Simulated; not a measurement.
# GaSb: the cell at several levels of theory

How does the equilibrium cell of a free-standing honeycomb monolayer of GaSb depend on the functional? It is relaxed with PBE, r2SCAN, PBEsol, LDA and HSE06. This is a trial cell built on a prototype, not taken from a measured structure, and it needn't be the compound's ground state.

Code: an electronic-structure code. PAW datasets, plane waves, zero pressure. Simulation only: spin-unpolarised, and no claim that this is the phase found in nature.

**1. The structure to begin with**

In-plane lattice: a = 4.218 Å, b = 4.218 Å, γ = 120.0°; thickness between the outer nuclei 0.40 Å. Around Ga lie 3 Sb at 2.47 Å; around Sb lie 3 Ga at 2.47 Å.

As a file:

```
Ga Sb
1.0
     4.21828    0.00000    0.00000
    -2.10914    3.65314    0.00000
     0.00000    0.00000   16.00000
Ga Sb
1 1
Direct
  0.33333 0.66667 0.50000
  0.66667 0.33333 0.52500
```
Two periodic directions, a and b.

**2. PBE: cell and atoms**

input.yaml reads:

```yaml
crystal:
  lattice:
    - [4.218280808, 0.0, 0.0]
    - [-2.109140404, 3.65313834, 0.0]
    - [0.0, 0.0, 16.0]
  atoms:
    - { symbol: Ga, position: [0.3333333333, 0.6666666667, 0.5] }
    - { symbol: Sb, position: [0.6666666667, 0.3333333333, 0.525] }
  periodic: [true, true, false]
kpoints:
  mp_grid: { grid: [6, 6, 1] }
hamiltonian:
  xc: pbe
scf:
  occupations: { method: fermi_dirac, width: 0.02 }
relax:
  f_tol: 0.005
  cell: {}
```

The log of the run:

```text
Warning: crystal.periodic: the lattice vector that does not repeat stood 0.000° off the slab's normal, 16.000 Å along it as the deck builds it. The run solves the slab on a vector along the normal, 24.600 Å long, with every atom where it was (on the deck's vector they left 15.60 Å outside them, and the widest stretch free of ions among them is 0.40 Å). A fractional position that the run reports is one of the run's cell, which starts as this one, and not of the deck's: it goes into a deck with that cell's vectors. The slab on that cell runs as it stands in a deck that lists each atom with its symbol and moment, types crystal.periodic and leaves out crystal.checkpoint, crystal.saddle_side, crystal.structure_sha256, crystal.space_group, crystal.setting, crystal.reduce_to_primitive, crystal.supercell, crystal.defects and each atom's wyckoff. Where those keys changed the vectors of the plane, lay the indices of each lattice_plane and lattice_line anew on these rows. Along the normal they count this vector already. An outside_sphere can name other atoms there (type this run's as sites). In the order of the run's atom list the slab is: crystal.lattice: [[4.218280808, 0.0, 0.0], [-2.109140404, 3.65313834, 0.0], [0.0, -0.0, 24.6]]; position: [0.3333333333, 0.6666666667, 0.3252032520325203]; position: [0.6666666666999999, 0.3333333333, 0.34146341463414637];
crystal.periodic: the lattice vector that does not repeat stood 0.000° off the slab's normal, 16.000 Å along it as the deck builds it. The run solves the slab on a vector along the normal, 24.600 Å long, with every atom where it was (on the deck's vector they left 15.60 Å outside them, and the widest stretch free of ions among them is 0.40 Å). A fractional position that the run reports is one of the run's cell, which starts as this one, and not of the deck's: it goes into a deck with that cell's vectors. The slab on that cell runs as it stands in a deck that lists each atom with its symbol and moment, types crystal.periodic and leaves out crystal.checkpoint, crystal.saddle_side, crystal.structure_sha256, crystal.space_group, crystal.setting, crystal.reduce_to_primitive, crystal.supercell, crystal.defects and each atom's wyckoff. Where those keys changed the vectors of the plane, lay the indices of each lattice_plane and lattice_line anew on these rows. Along the normal they count this vector already. An outside_sphere can name other atoms there (type this run's as sites). In the order of the run's atom list the slab is: crystal.lattice: [[4.218280808, 0.0, 0.0], [-2.109140404, 3.65313834, 0.0], [0.0, -0.0, 24.6]]; position: [0.3333333333, 0.6666666667, 0.3252032520325203]; position: [0.6666666666999999, 0.3333333333, 0.34146341463414637];
Engine: dft, x86_64-unknown-linux-gnu
Pseudopotentials: kind: paw
Pseudopotential: Ga, paw, valence charge 13, recommended cutoff 420 eV (normal), Ga.paw
Pseudopotential: Sb, paw, valence charge 15, recommended cutoff 420 eV (normal), Sb.paw
Functional definition: PBE
  parameter kappa = 0.804
  parameter beta = 0.06672455060314922
  exchange = pbe_x(kappa = kappa, mu = beta*pi^2/3)
  correlation = pbe_c(beta = beta)
Crystal: 2 atoms, lattice volume = 379.085 Å³
Basis set: ecut = 420 eV, 7361 PW (Γ), exchange–correlation on 60×60×360 points (8 copies of the dense FFT grid, shifted against one another)
Bands: 18, of which v1, the nominal top of the filled ones, is band 14 counted from 1 (13 counted from 0)
Symmetry: 6 space group operations
Space group: P3m1 (ITA 156), of the structure as read, at distance tolerance 7.2e-5 Å
k-points: 7 of 36 (time reversal used)
Non-local potential: Ga, projectors of the file, l = 0: 2, l = 1: 2, l = 2: 3, l = 3: 1
Non-local potential: Sb, projectors of the file, l = 0: 2, l = 1: 2, l = 2: 2, l = 3: 2
PAW form: soft (Blöchl's): semilocal exchange-correlation on the pseudo side does not see the compensation charge
PAW one-centre angular grid: Ga, 590 points (default); XC on 64 Gauss nodes
PAW one-centre angular grid: Sb, 590 points (default); XC on 64 Gauss nodes
Initial density: superposition of atomic densities (neutral atoms: chi_scale 0, normalization atom), corrected by the library's trained network
Initial wavefunctions: pseudopotential atomic-orbital guess
Functional: x = pbe(κ = 0.804, μ = 0.2195149727645171), c = pbe(β = 0.06672455060314922)
SCF iter   1: F=—  HF=-10266.813071 eV  |F-HF|=—  |Δ(HF+E_count)|=         —  Δρ=8.42e-4  dr2=4.14e-3  ethr=1.77e-3  ⟨swp⟩=13.0  Hψ=951  notcnv=0
preconditioner: auto → Resta (q_TF=auto, 1.767 Å⁻¹)  ε∞=1.3  [insulator: Δε(μ)=0.876 eV  Ē_g=14.254 eV  σ=0.020 eV  W_gap=1.00  n_scr=30 (ndim 8)  ℏωp=8.1 eV  f_vac=0.801  D(μ)=0.00/eV (n_scr^D=0)  ε∞_Penn≈1.3  vacuum switching on, ρ_ref=1.5e-2 e/Å³]
SCF iter   2: F=—  HF=-10266.813616 eV  |F-HF|=—  |Δ(HF+E_count)|=   5.45e-4  Δρ=3.79e-4  dr2=1.18e-3  ethr=1.48e-5  ⟨swp⟩=4.1  Hψ=379  notcnv=0
SCF iter   3: F=—  HF=-10266.814445 eV  |F-HF|=—  |Δ(HF+E_count)|=   8.29e-4  Δρ=2.22e-4  dr2=8.49e-4  ethr=4.22e-6  ⟨swp⟩=3.6  Hψ=270  notcnv=0
SCF iter   4: F=—  HF=-10266.814494 eV  |F-HF|=—  |Δ(HF+E_count)|=   4.86e-5  Δρ=7.68e-5  dr2=1.68e-5  ethr=3.03e-6  ⟨swp⟩=3.7  Hψ=210  notcnv=0
SCF iter   5: F=—  HF=-10266.814792 eV  |F-HF|=—  |Δ(HF+E_count)|=   2.99e-4  Δρ=2.88e-5  dr2=2.82e-6  ethr=5.99e-8  ⟨swp⟩=3.0  Hψ=295  notcnv=0
SCF iter   6: F=—  HF=-10266.814797 eV  |F-HF|=—  |Δ(HF+E_count)|=   4.53e-6  Δρ=9.38e-6  dr2=3.93e-7  ethr=1.01e-8  ⟨swp⟩=3.0  Hψ=261  notcnv=0
SCF iter   7: F=-10266.814798 eV  HF=-10266.814797 eV  |F-HF|=3.02e-7  |Δ(HF+E_count)|=   5.12e-7  Δρ=3.03e-6  dr2=3.22e-8  ethr=3.57e-10  ⟨swp⟩=7.1  Hψ=583  notcnv=0
SCF 1 converged in 7 iterations: F = -10266.814798 eV  dr2 = 3.22e-8
relax step   1: F+E_penalty+E_count = -10266.81479753 eV  Δ(F+E_penalty+E_count) = +0.000e0 eV  max|allowed force component| = 6.474e-1 eV/Å  Δτ_max = 0.0000 Å  P = +3.770 N/m  Ω = 379.085 Å³  fix = [c, alpha, beta]  reactions: c +0.000 N/m  (7 SCF iters, dr2 threshold 1.00e-7 eV, accepted)
Crystal: 2 atoms, lattice volume = 399.466 Å³
Basis set: ecut = 420 eV, 7829 PW (Γ), exchange–correlation on 60×60×360 points (8 copies of the dense FFT grid, shifted against one another)
Initial density: handed on by an earlier stage of this run
Initial wavefunctions: those handed on with the density
iter 1 solved again at ethr=3.93e-5 eV; its pass at ethr=3.10e-3 eV (dr2=1.10e-2 eV) is discarded
SCF iter   1: F=—  HF=-10267.025673 eV  |F-HF|=—  |Δ(HF+E_count)|=         —  Δρ=2.10e-3  dr2=1.06e-2  ethr=3.93e-5  ⟨swp⟩=3.9  Hψ=1149  notcnv=0
preconditioner: auto → Resta (q_TF=auto, 1.752 Å⁻¹)  ε∞=1.3  [insulator: Δε(μ)=0.751 eV  Ē_g=13.957 eV  σ=0.020 eV  W_gap=1.00  n_scr=42 (ndim 8)  ℏωp=7.9 eV  f_vac=0.796  D(μ)=0.00/eV (n_scr^D=0)  ε∞_Penn≈1.3  vacuum switching on, ρ_ref=1.4e-2 e/Å³]
SCF iter   2: F=—  HF=-10267.024800 eV  |F-HF|=—  |Δ(HF+E_count)|=   8.73e-4  Δρ=8.98e-4  dr2=1.73e-3  ethr=3.79e-5  ⟨swp⟩=3.0  Hψ=234  notcnv=0
SCF iter   3: F=—  HF=-10267.025249 eV  |F-HF|=—  |Δ(HF+E_count)|=   4.48e-4  Δρ=3.36e-4  dr2=4.51e-4  ethr=6.17e-6  ⟨swp⟩=2.3  Hψ=232  notcnv=0
SCF iter   4: F=—  HF=-10267.025221 eV  |F-HF|=—  |Δ(HF+E_count)|=   2.78e-5  Δρ=8.57e-5  dr2=9.20e-5  ethr=1.61e-6  ⟨swp⟩=3.4  Hψ=285  notcnv=0
SCF iter   5: F=—  HF=-10267.025485 eV  |F-HF|=—  |Δ(HF+E_count)|=   2.65e-4  Δρ=4.81e-5  dr2=2.13e-5  ethr=3.29e-7  ⟨swp⟩=2.7  Hψ=205  notcnv=0
SCF iter   6: F=—  HF=-10267.025484 eV  |F-HF|=—  |Δ(HF+E_count)|=   9.37e-7  Δρ=1.75e-5  dr2=9.15e-7  ethr=7.61e-8  ⟨swp⟩=3.4  Hψ=215  notcnv=0
SCF iter   7: F=-10267.025485 eV  HF=-10267.025485 eV  |F-HF|=7.75e-8  |Δ(HF+E_count)|=   7.74e-7  Δρ=5.61e-6  dr2=8.70e-8  ethr=7.14e-10  ⟨swp⟩=7.0  Hψ=571  notcnv=0
SCF 2 converged in 7 iterations: F = -10267.025485 eV  dr2 = 8.70e-8
relax step   2: F+E_penalty+E_count = -10267.02548531 eV  Δ(F+E_penalty+E_count) = -2.107e-1 eV  max|allowed force component| = 3.153e-1 eV/Å  Δτ_max = 0.0925 Å  P = +0.953 N/m  Ω = 399.466 Å³  energy of the carried Pulay correction = -6.776e-4 eV  fix = [c, alpha, beta]  reactions: c +0.000 N/m  (7 SCF iters, dr2 threshold 2.00e-7 eV, accepted)
Crystal: 2 atoms, lattice volume = 402.683 Å³
Basis set: ecut = 420 eV, 7925 PW (Γ), exchange–correlation on 60×60×360 points (8 copies of the dense FFT grid, shifted against one another)
iter 1 solved again at ethr=6.94e-5 eV; its pass at ethr=3.10e-3 eV (dr2=1.94e-2 eV) is discarded
SCF iter   1: F=—  HF=-10267.029234 eV  |F-HF|=—  |Δ(HF+E_count)|=         —  Δρ=2.61e-3  dr2=2.07e-2  ethr=6.94e-5  ⟨swp⟩=3.0  Hψ=1025  notcnv=0
preconditioner: auto → Resta (q_TF=auto, 1.750 Å⁻¹)  ε∞=1.3  [insulator: Δε(μ)=0.917 eV  Ē_g=13.666 eV  σ=0.020 eV  W_gap=1.00  n_scr=42 (ndim 8)  ℏωp=7.9 eV  f_vac=0.789  D(μ)=0.00/eV (n_scr^D=0)  ε∞_Penn≈1.3  vacuum switching on, ρ_ref=1.4e-2 e/Å³]
SCF iter   2: F=—  HF=-10267.024429 eV  |F-HF|=—  |Δ(HF+E_count)|=   4.80e-3  Δρ=1.23e-3  dr2=3.82e-3  ethr=6.94e-5  ⟨swp⟩=4.3  Hψ=242  notcnv=0
SCF iter   3: F=—  HF=-10267.024869 eV  |F-HF|=—  |Δ(HF+E_count)|=   4.40e-4  Δρ=4.92e-4  dr2=4.58e-3  ethr=1.37e-5  ⟨swp⟩=3.1  Hψ=250  notcnv=0
SCF iter   4: F=—  HF=-10267.024033 eV  |F-HF|=—  |Δ(HF+E_count)|=   8.36e-4  Δρ=1.81e-4  dr2=4.24e-4  ethr=1.37e-5  ⟨swp⟩=3.3  Hψ=243  notcnv=0
SCF iter   5: F=—  HF=-10267.023977 eV  |F-HF|=—  |Δ(HF+E_count)|=   5.65e-5  Δρ=6.48e-5  dr2=1.33e-5  ethr=1.51e-6  ⟨swp⟩=2.3  Hψ=156  notcnv=0
SCF iter   6: F=—  HF=-10267.024253 eV  |F-HF|=—  |Δ(HF+E_count)|=   2.76e-4  Δρ=1.99e-5  dr2=9.70e-7  ethr=4.74e-8  ⟨swp⟩=3.0  Hψ=251  notcnv=0
SCF iter   7: F=-10267.024254 eV  HF=-10267.024254 eV  |F-HF|=1.49e-8  |Δ(HF+E_count)|=   9.00e-7  Δρ=3.37e-6  dr2=5.67e-8  ethr=7.14e-10  ⟨swp⟩=6.9  Hψ=561  notcnv=0
SCF 3 converged in 7 iterations: F = -10267.024254 eV  dr2 = 5.67e-8
relax step   3: F+E_penalty+E_count = -10267.02425391 eV  Δ(F+E_penalty+E_count) = +1.231e-3 eV  max|allowed force component| = 4.211e-1 eV/Å  Δτ_max = 0.1296 Å  P = -0.048 N/m  Ω = 402.683 Å³  energy of the carried Pulay correction = -7.813e-4 eV  fix = [c, alpha, beta]  (7 SCF iters, dr2 threshold 2.00e-7 eV, rejected (line search))
[... 15 lines left out ...]
relax step   4: F+E_penalty+E_count = -10267.04869015 eV  Δ(F+E_penalty+E_count) = -2.320e-2 eV  max|allowed force component| = 1.537e-1 eV/Å  Δτ_max = 0.0241 Å  P = +0.112 N/m  Ω = 408.698 Å³  energy of the carried Pulay correction = -9.730e-4 eV  fix = [c, alpha, beta]  reactions: c +0.000 N/m  (10 SCF iters, accepted)
[... 11 lines left out ...]
relax step   5: F+E_penalty+E_count = -10267.05218548 eV  Δ(F+E_penalty+E_count) = -3.495e-3 eV  max|allowed force component| = 5.647e-2 eV/Å  Δτ_max = 0.0461 Å  P = +0.165 N/m  Ω = 404.482 Å³  energy of the carried Pulay correction = -8.389e-4 eV  fix = [c, alpha, beta]  reactions: c +0.000 N/m  (6 SCF iters, dr2 threshold 2.00e-7 eV, accepted)
[... 10 lines left out ...]
relax step   6: F+E_penalty+E_count = -10267.05361613 eV  Δ(F+E_penalty+E_count) = -1.431e-3 eV  max|allowed force component| = 4.254e-3 eV/Å  Δτ_max = 0.0131 Å  P = +0.024 N/m  Ω = 407.574 Å³  energy of the carried Pulay correction = -9.374e-4 eV  fix = [c, alpha, beta]  reactions: c +0.000 N/m  (5 SCF iters, dr2 threshold 1.99e-7 eV, accepted)
Initial wavefunctions: pseudopotential atomic-orbital guess (no wavefunctions were taken with the density)
iter 1 solved again at ethr=7.46e-7 eV; its pass at ethr=3.10e-3 eV (dr2=2.09e-4 eV) is discarded
SCF iter   1: F=—  HF=-10267.042251 eV  |F-HF|=—  |Δ(HF+E_count)|=         —  Δρ=2.45e-4  dr2=1.03e-5  ethr=7.46e-7  ⟨swp⟩=4.9  Hψ=1310  notcnv=0
preconditioner: auto → Resta (q_TF=auto, 1.746 Å⁻¹)  ε∞=1.3  [insulator: Δε(μ)=0.864 eV  Ē_g=13.663 eV  σ=0.020 eV  W_gap=1.00  n_scr=42 (ndim 8)  ℏωp=7.8 eV  f_vac=0.794  D(μ)=0.00/eV (n_scr^D=0)  ε∞_Penn≈1.3  vacuum switching on, ρ_ref=1.4e-2 e/Å³]
SCF iter   2: F=—  HF=-10267.050067 eV  |F-HF|=—  |Δ(HF+E_count)|=   7.82e-3  Δρ=1.23e-4  dr2=2.82e-6  ethr=3.66e-8  ⟨swp⟩=3.7  Hψ=247  notcnv=0
SCF iter   3: F=—  HF=-10267.053370 eV  |F-HF|=—  |Δ(HF+E_count)|=   3.30e-3  Δρ=5.46e-5  dr2=2.14e-6  ethr=1.01e-8  ⟨swp⟩=3.7  Hψ=222  notcnv=0
SCF iter   4: F=—  HF=-10267.054125 eV  |F-HF|=—  |Δ(HF+E_count)|=   7.56e-4  Δρ=2.41e-5  dr2=7.43e-7  ethr=7.64e-9  ⟨swp⟩=2.7  Hψ=209  notcnv=0
SCF iter   5: F=—  HF=-10267.054319 eV  |F-HF|=—  |Δ(HF+E_count)|=   1.94e-4  Δρ=1.03e-5  dr2=9.83e-8  ethr=2.65e-9  ⟨swp⟩=2.3  Hψ=170  notcnv=0
SCF iter   6: F=—  HF=-10267.054374 eV  |F-HF|=—  |Δ(HF+E_count)|=   5.51e-5  Δρ=2.59e-6  dr2=4.79e-9  ethr=3.51e-10  ⟨swp⟩=2.9  Hψ=190  notcnv=0
SCF iter   7: F=—  HF=-10267.054382 eV  |F-HF|=—  |Δ(HF+E_count)|=   7.33e-6  Δρ=3.65e-7  dr2=1.31e-10  ethr=1.71e-11  ⟨swp⟩=4.0  Hψ=253  notcnv=0
SCF iter   8: F=—  HF=-10267.054382 eV  |F-HF|=—  |Δ(HF+E_count)|=   3.81e-7  Δρ=6.08e-8  dr2=1.91e-11  ethr=1.00e-12  ⟨swp⟩=3.7  Hψ=270  notcnv=0
SCF iter   9: F=-10267.054382 eV  HF=-10267.054382 eV  |F-HF|=1.31e-9  |Δ(HF+E_count)|=   1.77e-8  Δρ=1.98e-8  dr2=1.24e-12  ethr=1.00e-12  ⟨swp⟩=11.6  Hψ=794  notcnv=0
SCF 7 converged in 9 iterations: F = -10267.054382 eV  dr2 = 1.24e-12
relax step   7: F+E_penalty+E_count = -10267.05438203 eV  Δ(F+E_penalty+E_count) = -7.659e-4 eV  max|allowed force component| = 4.443e-3 eV/Å  Δτ_max = 0.0000 Å  P = +0.020 N/m  Ω = 407.574 Å³  fix = [c, alpha, beta]  reactions: c +0.000 N/m  stress off target by 2.01e-2 N/m on what of the cell is left free  SCF on the basis re-selected at this cell (its energy is not comparable with the rows above)  (9 SCF iters)
basis re-selected at this cell: Δ(F+E_penalty+E_count) = -7.659e-4 eV, ΔP = -0.004 N/m vs the last step (what re-selecting the basis moved, of the pressure what is left beyond the Pulay correction that the steps carried, after the strain that the cell walked since its last selection, with what the two solves' SCF thresholds leave and, on support functions, any second-order correction that the steps lacked; it is no measure of the basis error at this ecutwfc). This SCF's stress stands 2.01e-2 N/m from its target on what of the cell is left free (relax.cell.stress_2d_tol is 5.00e-2 N/m) and its largest allowed force component is 4.44e-3 eV/Å (relax.f_tol is 5.00e-3 eV/Å): within both
SCF converged after 9 iterations
Free energy (F): -10267.054382 eV
Harris-Foulkes:  -10267.054382 eV  (|F-HF|=1.31e-9)
Internal energy: -10267.054382 eV  (E = F + TS)
E sigma→0 (E₀):  -10267.054382 eV
Fermi energy:    -4.475028 eV
--- Per-component energies (eV) ---
  E_band       = -593.686613
  E_kinetic    = 320.795437
  E_local      = -27084.183539  (includes V_loc(G=0)·N_el)
  E_nonlocal   = 785.757677
  E_hartree    = 13219.852713
  E_xc         = -206.105610
  E_vxc        = -152.080851  (∫ρ·V_xc dr)
  E_paw        = -6562.916137  (= ΣΔE_a)
  E_vpaw       = -903.680625  (= ΣTr[D̂ρ^β])
  E_aug_tail   = -0.000117  (compensation charges beyond the density's cutoff)
  E_ewald      = 9259.745195
  E_smearing   = -0.000000  (= −TS)
  E_closure    = -0.000000  (closes the sum)
  Σ components = -10267.054382   (vs F -10267.054382, Δ=0.00e0)
--- Forces (eV/Å), atoms counted from 1 ---
  atom   1  Ga     0.00000000     0.00000000     0.00444350
  atom   2  Sb     0.00000000    -0.00000000    -0.00444322
  max |Σ_I F_I| component: 2.76e-7 eV/Å
--- 2D stress c σ (N/m, compression-positive) ---
        0.020089      -0.000000       0.000000
       -0.000000       0.020089       0.000000
        0.000000       0.000000       0.000000
  P = ½ c Tr σ = 0.0201 N/m
--- Band table (eV; the first three rows and the last of 7) ---
  k-point 0: bands = ["-32.9317", "-32.9317", "-32.8929", "-32.8898", "-32.8898", "-19.4533", "-19.3974", "-19.3974", "-19.3324", "-19.3324", "-14.7682", "-7.4004", "-4.9199", "-4.9199", "-4.0547", "-1.9369", "-0.7054", "-0.7054"]
  k-point 1: bands = ["-32.9319", "-32.9308", "-32.8923", "-32.8901", "-32.8897", "-19.4488", "-19.4012", "-19.3977", "-19.3348", "-19.3280", "-14.5275", "-7.8772", "-6.2147", "-5.3524", "-2.7467", "-1.8411 (-1.8410°)", "-0.6216", "0.0442"]
  k-point 2: bands = ["-32.9324", "-32.9288", "-32.8911", "-32.8906", "-32.8897", "-19.4393", "-19.4091", "-19.3983", "-19.3398", "-19.3190", "-13.8791", "-9.6038", "-5.9774", "-5.9440", "-3.1312", "-2.1849", "0.0085", "0.8811"]
  k-point 6: bands = ["-32.9304", "-32.9296", "-32.8906", "-32.8903", "-32.8901", "-19.4264", "-19.4179", "-19.4009", "-19.3431", "-19.3135", "-13.0586", "-10.7457", "-7.6600", "-4.9267", "-3.6206", "-0.1702", "0.8871", "1.4229"]
  ° read free of the cell's end (the report's vacuum.weakly_bound_levels)
--- Relaxed structure (6 steps of the walk, 5 accepted, 1 SCFs on fresh bases) ---
  F+E_penalty+E_count = -10267.05438203 eV   max|allowed force component| = 4.443e-3 eV/Å   (the final SCF, on the basis selected at the relaxed cell)
  cell:  # Å, volume = 407.5741 Å³
    - [4.37391597973289, 0.0, -3.1465962550375095e-213]
    - [-2.186957989866445, 3.787922352467384, -3.3471751604977747e-212]
    - [-1.8350193217905062e-212, -2.3599112411837676e-211, 24.6]
  atoms:
    - { symbol: Ga, position: [0.3333333333333333, 0.6666666666666667, 0.3191226632311537] }
    - { symbol: Sb, position: [0.6666666666666667, 0.33333333333333337, 0.3475440034355131] }
```

Run time: 6.6 s. Hardware: 1 × NVIDIA H100 80GB HBM3 with 2 threads of AMD EPYC 7R13 (Zen 3), shared host; peak host memory 1.4 GiB.

Ionic steps:

```
step  energy change (meV/atom)  largest force (eV/Å)  area (Å²/atom)
   1                       0.0                0.6474           7.705
   2                    -105.3                0.3153           8.119
  3*                    -104.7                0.4211           8.185
   4                    -116.9                0.1537           8.307
   5                    -118.7                0.0565           8.221
   6                    -119.4                0.0043           8.284
   7                    -119.8                0.0044           8.284
```

A star marks a trial step that the optimiser took back.

The table lists every geometry solved, with passes on a fresh basis, whose energies don't compare exactly with the rows above.

|  | before | after | change |
| --- | --- | --- | --- |
| a (Å) | 4.218 | 4.374 | +3.69 % |
| area (Å²/atom) | 7.705 | 8.284 | +7.52 % |
| shortest distance (Å) | 2.468 | 2.620 | +6.17 % |
| thickness (Å) | 0.400 | 0.699 | +0.299 Å |

**3. Relaxing with r2SCAN**

Start: the result of step 2.

input.yaml reads:

```yaml
crystal:
  lattice:
    - [4.3739159797, 0.0, 0.0]
    - [-2.1869579899, 3.7879223525, 0.0]
    - [0.0, 0.0, 24.6]
  atoms:
    - { symbol: Ga, position: [0.3333333333, 0.6666666667, 0.3191226632] }
    - { symbol: Sb, position: [0.6666666667, 0.3333333333, 0.3475440034] }
  periodic: [true, true, false]
kpoints:
  mp_grid: { grid: [6, 6, 1] }
hamiltonian:
  xc: r2scan
scf:
  occupations: { method: fermi_dirac, width: 0.02 }
relax:
  f_tol: 0.005
  cell: {}
```

The log of the run (excerpt; [...] marks lines left out):

```text
[...]
[... 1 set-up line as earlier in the session ...]
Pseudopotential: Ga, paw, valence charge 13, recommended cutoff 500 eV (meta_gga), Ga.paw
Pseudopotential: Sb, paw, valence charge 15, recommended cutoff 500 eV (meta_gga), Sb.paw
Functional definition: r2SCAN
[...]
Crystal: 2 atoms, lattice volume = 407.574 Å³
Basis set: ecut = 500 eV, 10235 PW (Γ), exchange–correlation on 128×128×720 points (64 copies of the dense FFT grid, shifted against one another)
Bands: 18, of which v1, the nominal top of the filled ones, is band 14 counted from 1 (13 counted from 0)
[... 1 set-up line as earlier in the session ...]
Space group: P3m1 (ITA 156), of the structure as read, at distance tolerance 7.4e-5 Å
k-points: 7 of 36 (time reversal used)
[...]
SCF iter   1: F=—  HF=-10288.907538 eV  |F-HF|=—  |Δ(HF+E_count)|=         —  Δρ=2.96e-3  dr2=3.31e-2  dr2_τ=2.70e-3  ethr=1.77e-3  ⟨swp⟩=10.9  Hψ=885  notcnv=0
[...]
  P = ½ c Tr σ = -0.0028 N/m
--- Band table (eV; the first three rows and the last of 7) ---
  k-point 0: bands = ["-33.8873", "-33.8873", "-33.8308", "-33.8271", "-33.8271", "-20.2061", "-20.1412", "-20.1412", "-20.0807", "-20.0807", "-15.5553", "-7.6311", "-5.1980", "-5.1980", "-3.8195", "-1.6874", "-0.6119", "-0.6119"]
[...]
  ° read free of the cell's end (the report's vacuum.weakly_bound_levels)
--- Relaxed structure (4 steps of the walk, 4 accepted, 1 SCFs on fresh bases) ---
  F+E_penalty+E_count = -10288.92836473 eV   max|allowed force component| = 1.559e-3 eV/Å   (the final SCF, on the basis selected at the relaxed cell)
  cell:  # Å, volume = 398.7107 Å³
    - [4.326095211763752, 2.8551945430818613e-11, -1.091664882140676e-127]
    - [-2.1630476059066024, 3.7465083525633536, 2.2134127601653312e-128]
    - [-6.139796974843845e-127, -2.107351185610523e-127, 24.6]
  atoms:
    - { symbol: Ga, position: [0.3333333333333333, 0.6666666666666666, 0.32021740095774764] }
    - { symbol: Sb, position: [0.6666666666666667, 0.33333333333333337, 0.34644926564225265] }
```

Wall time 6.4 s (1 × NVIDIA H100 80GB HBM3 with 2 threads of AMD EPYC 7R13 (Zen 3), shared host); peak host memory 1.4 GiB.

Ionic steps:

| step | energy change (meV/atom) | largest force (eV/Å) | area (Å²/atom) |
| --- | --- | --- | --- |
| 1 | 0.0 | 0.2050 | 8.284 |
| 2 | -6.0 | 0.0871 | 8.180 |
| 3 | -7.4 | 0.0198 | 8.128 |
| 4 | -7.5 | 0.0016 | 8.104 |
| 5 | -7.4 | 0.0016 | 8.104 |

The table lists every geometry solved, with passes on a fresh basis, whose energies don't compare exactly with the rows above.

```
                       before  after    change
                a (Å)   4.374  4.326   -1.09 %
       area (Å²/atom)   8.284  8.104   -2.17 %
shortest distance (Å)   2.620  2.580   -1.55 %
        thickness (Å)   0.699  0.645  -0.054 Å
```

(Part 1 of 2 ends here.)
